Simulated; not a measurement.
# Run, NbRu

The input, for the program (plane waves, PAW):

```yaml
crystal:
  lattice:
    - [4.072758, 0.0, 0.0]
    - [0.0, 4.072758, 0.0]
    - [0.0, 0.0, 3.902849]
  atoms:
    - { symbol: Nb, position: [0.0, 0.5, 0.5] }
    - { symbol: Nb, position: [0.5, 0.0, 0.5] }
    - { symbol: Ru, position: [0.5, 0.5, 0.0] }
    - { symbol: Ru, position: [0.0, 0.0, 0.0] }
  symmetry: { tolerance: 0.0003 }
kpoints:
  mp_grid: { grid: [6, 6, 7], shift: [0, 0, 0] }
  band_path:
    path:
      - [0.0, 0.0, 0.0]
      - [0.5, 0.5, 0.0]
      - [1.0, 0.0, 0.0]
      - [0.0, 0.0, 0.0]
      - [0.0, 0.0, 0.5]
      - [0.5, 0.5, 0.5]
      - [1.0, 0.0, 0.5]
      - [0.0, 0.0, 0.5]
      - [0.5, 0.5, 0.0]
      - [0.5, 0.5, 0.5]
      - [1.0, 0.0, 0.0]
    npoints: 6
magnetization:
  spin_polarized: false
scf:
  occupations: { method: cold, width: 0.0351 }
  lower_state_search: "off"
  max_iter: 200
hamiltonian:
  pseudopotentials: { kind: paw }
  xc: pbe
basis:
  ecutwfc: 420
  fft_grid_basis: typed
output:
  forces: true
  stress: true
  eigenvalues: true
  bader: true
  populations: true
  elf: true
  write_potential: true
  volumetric_format: npy
  dos:
    e_range: [-12, 8]
    de: 0.05
    projected: { site_lists: { Nb: [Nb], Ru: [Ru] } }
checkpoint:
  read: saved_state
```

The saved state is an earlier solution for the same cell, perhaps on another mesh. 

Excerpt of what it printed:

```
Pseudopotentials: kind: paw
Pseudopotential: Nb, paw, valence charge 13, recommended cutoff 420 eV (normal), Nb.paw
Pseudopotential: Ru, paw, valence charge 16, recommended cutoff 420 eV (normal), Ru.paw
Functional definition: PBE
  exchange = pbe_x(kappa = kappa, mu = beta*pi^2/3)
  correlation = pbe_c(beta = beta)
Crystal: 4 atoms, lattice volume = 64.738 Å³
Basis set: ecut = 420 eV, 1277 PW (Γ), exchange–correlation on 60×60×54 points (8 copies of the dense FFT grid, shifted against one another)
Bands: 35, of which v1, the nominal top of the filled ones, is band 29 counted from 1 (28 counted from 0)
Symmetry: 32 space group operations
Space group: P4/mmm (ITA 123), of the structure as read, at distance tolerance 1.2e-3 Å
k-points: 40 of 252
Initial density: read from a saved state, or passed on in memory by an earlier SCF of this step, an earlier step, the calling program or the single point that the run made first
Functional: x = pbe(κ = 0.804, μ = 0.2195), c = pbe(β = 0.0667)
SCF iter   1: F=—  Δρ=5.69e-3  dr2=1.36e-2
SCF iter   2: F=—  S|Δr|=    0.00e0  Δρ=3.06e-3  dr2=5.12e-3
SCF iter   3: F=—  S|Δr|=    0.00e0  Δρ=3.38e-4  dr2=1.08e-4
SCF iter   4: F=—  S|Δr|=    0.00e0  Δρ=1.31e-4  dr2=1.17e-5
SCF iter   5: F=—  S|Δr|=    0.00e0  Δρ=2.12e-5  dr2=2.45e-7
SCF iter   6: F=-20862.2586 eV  S|Δr|=    0.00e0  Δρ=4.11e-6  dr2=5.97e-9
Free energy (F): -20862.2586 eV
Harris-Foulkes:  -20862.2586 eV  (|F-HF|=5.71e-10)
Internal energy: -20862.2568 eV  (E = F + TS)
E sigma→0 (E₀):  -20862.2580 eV
Entropy (-TS):   -0.0018 eV (-0.450 meV/atom)
Fermi energy:    19.6388 eV
--- Stress (GPa, compression-positive) ---
       -0.0637       0.0000       0.0000
        0.0000      -0.0637       0.0000
        0.0000       0.0000     -10.0488
  P = ⅓ Tr σ = -3.3921 GPa (-33.921 kbar)
--- Löwdin populations: 4 sites ---
  site symbol       q [e]
     0     Nb     12.8932
     1     Nb     12.8932
     2     Ru     15.9733
     3     Ru     15.9733
  spilling = 0.0046 (of n_electrons = 58.0000)
```

Origin: a known structure type with other elements, at an estimated volume, so it need not be a known compound. Caveats: many states at the Fermi level without spin polarisation, so a magnetic state may lie lower.

The run behind this (4 atoms in its input) took 27 s of wall time on one thread (processor not recorded). The program was a development build.
